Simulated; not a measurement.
All numbers below come from DFT PBE, scalar-relativistic, plane waves, PAW. All cells share a 420 eV cutoff and Γ-centred k meshes spaced about 0.3 Å⁻¹ or finer (0.25 for metals, 2π included). No spin polarisation.

These are static total energies at zero pressure.

Two forms of Nb2B4Pt were relaxed alike.

1.

```
Nb B Pt
1.0
     3.12265    0.00000    0.00000
    -1.56133    2.70430    0.00000
     0.00000    0.00000    9.06287
Nb B Pt
2 4 1
Direct
  0.00000 0.00000 0.17981
  0.00000 0.00000 0.82019
  0.33333 0.66667 0.35587
  0.66667 0.33333 0.64413
  0.66667 0.33333 0.00321
  0.33333 0.66667 0.99679
  0.00000 0.00000 0.50000
```

2.

```
Nb B Pt
1.0
    -2.41064    2.41064    3.33329
     2.41064   -2.41064    3.33329
     2.41064    2.41064   -3.33329
Nb B Pt
2 4 1
Cartesian
  0.0000 2.4106 1.6666
  2.4106 0.0000 1.6666
  1.5362 1.5362 0.0000
  0.8744 0.8744 3.3333
  0.8744 -0.8744 3.3333
  -0.8744 0.8744 3.3333
  0.0000 0.0000 0.0000
```

Question: Which form is favoured at zero pressure, and by what margin per atom?

Answer: Cell 1 is lower, by 34 meV/atom. Cell 1 has space group P-3m1 (No. 164), 10.9 Å³/atom and no gap on its mesh; cell 2 has space group I4/mmm (No. 139), 11.1 Å³/atom and no gap. Counting B atoms around Nb and Pt (those within 1.25 times the shortest such distance or 1.15 times the sum of covalent radii), cell 1 has Nb 9, Pt 6 and cell 2 has Nb 8, Pt 4. Cell 1 holds B–B nets (shortest 1.80 Å); cell 2 holds B–B units of three or more atoms (shortest 1.75 Å). In cell 1, Nb has 9 B at 2.41–2.45 Å and 1 Pt at 2.90 Å; B on its first site has 3 Pt at 2.23 Å and 3 Nb at 2.41 Å; Pt is surrounded by 6 B at 2.23 Å and 2 Nb at 2.90 Å; 1 more site not described. In cell 2, Nb is surrounded by 8 B at 2.43 Å and 4 Pt at 2.93 Å; around B lie 2 B at 1.75 Å, 1 Pt at 2.17 Å and 4 Nb at 2.43 Å; Pt has 4 B at 2.17 Å and 8 Nb at 2.93 Å. Both come from trial cells of a structure search.

Spin–orbit coupling, which can matter for Pt, is left out. Trial moments fell under 0.15 μB along the way in P-3m1 and I4/mmm; another start might hold them. With atoms moved at random, cell 1 and cell 2 came back.

Wall time of the runs, where recorded: PBE single point (2 runs, 7 atoms), 8.3 to 19 s each on one thread; PBE cell relaxation (2 runs, 7 atoms), 39 to 66 s each on one thread; PBE phonon run, 11 min on 3 threads. They ran on Arm Neoverse V1. Launch command of the longest: `dft run input.yaml --threads 3 --pin off --max-ram 7680MiB --backend cpu --events-out ev --progress --plain --runs-dir out`. Each time covers all that its run computed. The hosts were shared, and the program was a development build.
